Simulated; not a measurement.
Geometry optimisation: input, command and trajectory.

```yaml
crystal:
  lattice:
    - [-2.3984663497, 2.3984663497, 7.8223592287]
    - [2.3984663497, -2.3984663497, 7.8223592287]
    - [2.3984663497, 2.3984663497, -7.8223592287]
  atoms:
    - { symbol: Na, position: [0.5, 0.0, 0.5] }
    - { symbol: Na, position: [0.0, 0.5, 0.5] }
    - { symbol: Na, position: [0.15331, 0.15331, 0.0] }
    - { symbol: Na, position: [0.84669, 0.84669, 0.0] }
    - { symbol: Hg, position: [0.0, 0.0, 0.0] }
    - { symbol: P, position: [0.35377, 0.35377, 0.0] }
    - { symbol: P, position: [0.64623, 0.64623, 0.0] }
basis:
  ecutwfc: 420
kpoints:
  mp_grid: { grid: [6, 6, 6] }
hamiltonian:
  xc: pbe
scf:
  occupations: { method: gaussian, width: 0.1 }
  lower_state_search: "off"
output:
  forces: true
  stress: true
  eigenvalues: true
relax:
  adjacent_minimum: "off"
  f_tol: 0.04
  max_steps: 70
  cell: { stress_tol: 0.4 }
```

```bash
dft run input.yaml --threads 1 --pin off --max-ram 2560MiB --backend cpu --events-out ev --progress --plain --runs-dir out
```

All numbers below come from DFT PBE, scalar-relativistic, plane waves, PAW.

Of 14 frames 9 are shown, positions in Å and forces in eV/Å; the SCF threshold varies from step to step. Steps run on the plane waves of an earlier cell, with a Pulay correction in the pressure. The basis is chosen afresh for the last frame, the zero of the energies, and at times for earlier ones too; energy and pressure step there, also at an unchanged geometry. Here that happened at step 12 (-7 meV/atom, 0.4 GPa); the frames before carry an error of that size.

```xyz
7
Lattice="-2.3985 2.3985 7.8224 2.3985 -2.3985 7.8224 2.3985 2.3985 -7.8224" Properties=species:S:1:pos:R:3:forces:R:3 pbc="T T T" step=1 free_energy_over_end_meV_per_atom=696.50 pressure_GPa=6.68
Na    0.0000    2.3985    0.0000    0.0000    0.0000    0.0000
Na    2.3985    0.0000    0.0000    0.0000    0.0000    0.0000
Na    0.0000    0.0000    2.3985    0.0000    0.0000    3.1659
Na    0.0000    0.0000   13.2462    0.0000    0.0000   -3.1659
Hg    0.0000    0.0000    0.0000    0.0000    0.0000    0.0000
P     0.0000    0.0000    5.5346    0.0000    0.0000    0.8821
P     0.0000    0.0000   10.1101    0.0000    0.0000   -0.8821
7
Lattice="-2.4476 2.4476 7.8350 2.4476 -2.4476 7.8350 2.4476 2.4476 -7.8350" Properties=species:S:1:pos:R:3:forces:R:3 pbc="T T T" step=2 free_energy_over_end_meV_per_atom=500.40 pressure_GPa=3.66
Na    0.0000    2.4476    0.0000    0.0000    0.0000    0.0000
Na    2.4476    0.0000    0.0000    0.0000    0.0000    0.0000
Na    0.0000    0.0000    2.5975    0.0000    0.0000    1.6718
Na    0.0000    0.0000   13.0725    0.0000    0.0000   -1.6718
Hg    0.0000    0.0000    0.0000    0.0000    0.0000    0.0000
P     0.0000    0.0000    5.6652    0.0000    0.0000    0.7527
P     0.0000    0.0000   10.0047    0.0000    0.0000   -0.7527
7
Lattice="-2.5641 2.5641 7.5944 2.5641 -2.5641 7.5944 2.5641 2.5641 -7.5944" Properties=species:S:1:pos:R:3:forces:R:3 pbc="T T T" step=4 free_energy_over_end_meV_per_atom=275.26 pressure_GPa=0.62
Na    0.0000    2.5641    0.0000    0.0000    0.0000    0.0000
Na    2.5641    0.0000    0.0000    0.0000    0.0000    0.0000
Na    0.0000    0.0000    2.8449    0.0000    0.0000    0.4763
Na    0.0000    0.0000   12.3439    0.0000    0.0000   -0.4763
Hg    0.0000    0.0000    0.0000    0.0000    0.0000    0.0000
P     0.0000    0.0000    5.8681    0.0000    0.0000    0.8437
P     0.0000    0.0000    9.3208    0.0000    0.0000   -0.8437
7
Lattice="-2.6021 2.6021 7.4045 2.6021 -2.6021 7.4045 2.6021 2.6021 -7.4045" Properties=species:S:1:pos:R:3:forces:R:3 pbc="T T T" step=5 free_energy_over_end_meV_per_atom=185.72 pressure_GPa=0.18
Na    0.0000    2.6021    0.0000    0.0000    0.0000    0.0000
Na    2.6021    0.0000    0.0000    0.0000    0.0000    0.0000
Na    0.0000    0.0000    2.8704    0.0000    0.0000    0.3768
Na    0.0000    0.0000   11.9386    0.0000    0.0000   -0.3768
Hg    0.0000    0.0000    0.0000    0.0000    0.0000    0.0000
P     0.0000    0.0000    5.9060    0.0000    0.0000    1.0893
P     0.0000    0.0000    8.9031    0.0000    0.0000   -1.0893
7
Lattice="-2.6850 2.6850 6.9409 2.6850 -2.6850 6.9409 2.6850 2.6850 -6.9409" Properties=species:S:1:pos:R:3:forces:R:3 pbc="T T T" step=7 free_energy_over_end_meV_per_atom=53.22 pressure_GPa=2.04
Na    0.0000    2.6850    0.0000    0.0000    0.0000    0.0000
Na    2.6850    0.0000    0.0000    0.0000    0.0000    0.0000
Na    0.0000    0.0000    2.8674    0.0000    0.0000    0.5685
Na    0.0000    0.0000   11.0145    0.0000    0.0000   -0.5685
Hg    0.0000    0.0000    0.0000    0.0000    0.0000    0.0000
P     0.0000    0.0000    5.8860    0.0000    0.0000   -1.7544
P     0.0000    0.0000    7.9959    0.0000    0.0000    1.7544
7
Lattice="-2.7517 2.7517 7.0482 2.7517 -2.7517 7.0482 2.7517 2.7517 -7.0482" Properties=species:S:1:pos:R:3:forces:R:3 pbc="T T T" step=8 free_energy_over_end_meV_per_atom=21.61 pressure_GPa=-0.79
Na    0.0000    2.7517    0.0000    0.0000    0.0000    0.0000
Na    2.7517    0.0000    0.0000    0.0000    0.0000    0.0000
Na    0.0000    0.0000    3.0060    0.0000    0.0000    0.2707
Na    0.0000    0.0000   11.0905    0.0000    0.0000   -0.2707
Hg    0.0000    0.0000    0.0000    0.0000    0.0000    0.0000
P     0.0000    0.0000    5.9043    0.0000    0.0000    0.2605
P     0.0000    0.0000    8.1921    0.0000    0.0000   -0.2605
7
Lattice="-2.7626 2.7626 6.7839 2.7626 -2.7626 6.7839 2.7626 2.7626 -6.7839" Properties=species:S:1:pos:R:3:forces:R:3 pbc="T T T" step=10 free_energy_over_end_meV_per_atom=8.87 pressure_GPa=0.18
Na    0.0000    2.7626    0.0000    0.0000    0.0000    0.0000
Na    2.7626    0.0000    0.0000    0.0000    0.0000    0.0000
Na    0.0000    0.0000    3.0370    0.0000    0.0000   -0.1120
Na    0.0000    0.0000   10.5309    0.0000    0.0000    0.1120
Hg    0.0000    0.0000    0.0000    0.0000    0.0000    0.0000
P     0.0000    0.0000    5.6821    0.0000    0.0000    0.0573
P     0.0000    0.0000    7.8857    0.0000    0.0000   -0.0573
7
Lattice="-2.7622 2.7622 6.8223 2.7622 -2.7622 6.8223 2.7622 2.7622 -6.8223" Properties=species:S:1:pos:R:3:forces:R:3 pbc="T T T" step=11 free_energy_over_end_meV_per_atom=8.20 pressure_GPa=0.00
Na    0.0000    2.7622    0.0000    0.0000    0.0000    0.0000
Na    2.7622    0.0000    0.0000    0.0000    0.0000    0.0000
Na    0.0000    0.0000    3.0258    0.0000    0.0000    0.0041
Na    0.0000    0.0000   10.6188    0.0000    0.0000   -0.0041
Hg    0.0000    0.0000    0.0000    0.0000    0.0000    0.0000
P     0.0000    0.0000    5.7181    0.0000    0.0000   -0.0109
P     0.0000    0.0000    7.9265    0.0000    0.0000    0.0109
7
Lattice="-2.7878 2.7878 6.8225 2.7878 -2.7878 6.8225 2.7878 2.7878 -6.8225" Properties=species:S:1:pos:R:3:forces:R:3 pbc="T T T" step=14 free_energy_over_end_meV_per_atom=0.00 pressure_GPa=0.15
Na    0.0000    2.7878    0.0000    0.0000    0.0000    0.0000
Na    2.7878    0.0000    0.0000    0.0000    0.0000    0.0000
Na    0.0000    0.0000    3.0307    0.0000    0.0000    0.0065
Na    0.0000    0.0000   10.6143    0.0000    0.0000   -0.0065
Hg    0.0000    0.0000    0.0000    0.0000    0.0000    0.0000
P     0.0000    0.0000    5.7219    0.0000    0.0000   -0.0051
P     0.0000    0.0000    7.9232    0.0000    0.0000    0.0051
```

The start puts this composition into another compound's structure type, which needn't suit it. At the end the space group is I4/mmm (tolerance 0.05 Å).

It took 2.8 min on 1 thread of Arm Neoverse V1, with other jobs on the host, peak memory 0.54 GiB.

The k mesh is coarse. Spin–orbit coupling is left out, which can shift energies with elements as heavy as these.